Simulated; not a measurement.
## Settings compared: GaCu5

Input:

```yaml
crystal:
  lattice:
    - [0.0, 3.248772, 3.248772]
    - [3.248772, 0.0, 3.248772]
    - [3.248772, 3.248772, 0.0]
  atoms:
    - { symbol: Ga, position: [0.0, 0.0, 0.0] }
    - { symbol: Cu, position: [0.625, 0.625, 0.625] }
    - { symbol: Cu, position: [0.125, 0.625, 0.625] }
    - { symbol: Cu, position: [0.625, 0.625, 0.125] }
    - { symbol: Cu, position: [0.625, 0.125, 0.625] }
    - { symbol: Cu, position: [0.25, 0.25, 0.25] }
  symmetry: { tolerance: 0.0003 }
kpoints:
  mp_grid: { grid: [5, 5, 5], shift: [0, 0, 0] }
magnetization:
  spin_polarized: false
scf:
  occupations: { method: methfessel_paxton, width: 0.0175 }
hamiltonian:
  pseudopotentials: { kind: paw }
  xc: pbe
basis:
  ecutwfc: 420
output:
  forces: true
  stress: true
  eigenvalues: true
  write_density: true
  write_potential: true
  elf: true
  volumetric_format: npy
```

Run with:

```bash
dft run input.yaml --threads 1 --pin off --max-ram 2560MiB --backend cpu --events-out ev --progress --plain --runs-dir out
```

Origin of the cell: a known structure type with other elements, at an estimated volume, so it need not be a known compound.

Output of this run (shortened):

```
SCF iter   1: F=—  HF=-36907.524073 eV  Δρ=2.47e-3  dr2=1.44e-3
SCF iter   2: F=—  HF=-36907.524748 eV  S|Δr|=    0.00e0  Δρ=1.33e-3  dr2=4.03e-4  defer=24
SCF iter   3: F=—  HF=-36907.524816 eV  S|Δr|=    0.00e0  Δρ=4.50e-4  dr2=7.52e-5  defer=24
SCF iter   4: F=—  HF=-36907.524815 eV  S|Δr|=    0.00e0  Δρ=1.15e-4  dr2=6.75e-6  defer=24
SCF iter   5: F=—  HF=-36907.524815 eV  S|Δr|=    0.00e0  Δρ=5.01e-5  dr2=1.18e-6  defer=24
SCF iter   6: F=—  HF=-36907.524815 eV  S|Δr|=    0.00e0  Δρ=1.47e-5  dr2=1.02e-7  defer=24
SCF iter   7: F=-36907.524815 eV  HF=-36907.524815 eV  S|Δr|=    0.00e0  Δρ=6.75e-6  dr2=1.18e-8
SCF 1 converged in 7 iterations: F = -36907.524815 eV  dr2 = 1.18e-8
SCF converged after 7 iterations
Stability not checked: this state was not tested for a lower state beside it, because cold or Methfessel-Paxton smearing, or corrected tetrahedra, fill the levels in a way that the test cannot read (fill_not_monotonic; […]
Free energy (F): -36907.524815 eV
Harris-Foulkes:  -36907.524815 eV  (|F-HF|=1.39e-8)
Internal energy: -36907.524161 eV  (E = F + TS)
E sigma→0 (E₀):  -36907.524651 eV
Entropy (-TS):   -0.000653 eV (-0.109 meV/atom)
Fermi energy:    17.596357 eV
--- Per-component energies (eV) ---
  E_band       = -1676.740549
  E_kinetic    = 1625.824362
  E_local      = -22282.082219  (includes V_loc(G=0)·N_el)
  E_nonlocal   = 2372.075020
  E_hartree    = 9956.865840
  E_xc         = -522.830569
  E_vxc        = -644.045629  (∫ρ·V_xc dr)
  E_paw        = -10299.098308  (= ΣΔE_a)
  E_vpaw       = -2662.252885  (= ΣTr[D̂ρ^β])
  E_aug_tail   = 0.001442  (compensation charges beyond the density's cutoff)
  E_ewald      = -17758.279730
  E_smearing   = -0.000653  (= −TS)
  Σ components = -36907.524815   (vs F -36907.524815, Δ=0.00e0)
--- Forces (eV/Å), atoms counted from 1 ---
  atom   1  Ga    -0.000000     0.000000     0.000000
  atom   2  Cu    -0.043536    -0.043536    -0.043536
  atom   3  Cu    -0.043536     0.043536     0.043536
  atom   4  Cu     0.043536     0.043536    -0.043536
  atom   5  Cu     0.043536    -0.043536     0.043536
  atom   6  Cu     0.000000     0.000000     0.000000
  max |Σ_I F_I| component: 8.56e-17 eV/Å
--- Stress (GPa, compression-positive) ---
       24.619366       0.000000       0.000000
        0.000000      24.619366       0.000000
        0.000000       0.000000      24.619366
  P = ⅓ Tr σ = 24.6194 GPa (246.194 kbar)
```

The same input was run again with these changes:

1. `scf.convergence.dr2_threshold` default → 1.0e-09; `hamiltonian.dispersion` default → d3bjatm; `basis.ecutrho_ratio` default → 12
2. `hamiltonian.dispersion` default → d3bj
3. `basis.ecutwfc` 420 → "800 eV"; `kpoints.mp_grid.grid` [5, 5, 5] → [4, 4, 4]
4. `total_charge` default → 4; `scf.max_iter` default → 100

```tsv
run	end	SCF iterations	P (GPa)	max force component (eV/Å)	moment (μB)	ΔE(σ→0) (meV/atom)
base	converged	7	24.62	0.044	–	0
1	converged	9	18.14	0.042	–	–
2	converged	7	16.07	0.042	–	–
3	converged	8	25.22	0.040	–	21.00
4	converged	15	–	0.025	–	–
```

Energies are compared only where functional, datasets, charge and starting cell are the same.

Not properties of the system: run 3 (too coarse or loose: `kpoints.mp_grid.grid` = [4, 4, 4]), run 4 (a charge that the system can't hold).

Caveats of the base run: no moments, though an odd count or open d shells may carry them; the k mesh is coarse if the cell is a metal.

Run 4: charged cell with a uniform background, whose pressure depends on convention.

The base run ran for 3.9 s on 1 thread of Intel(R) Xeon(R) 6975P-C (Granite Rapids), with other jobs on the host, peak memory 0.4 GiB, from the program's own first density.
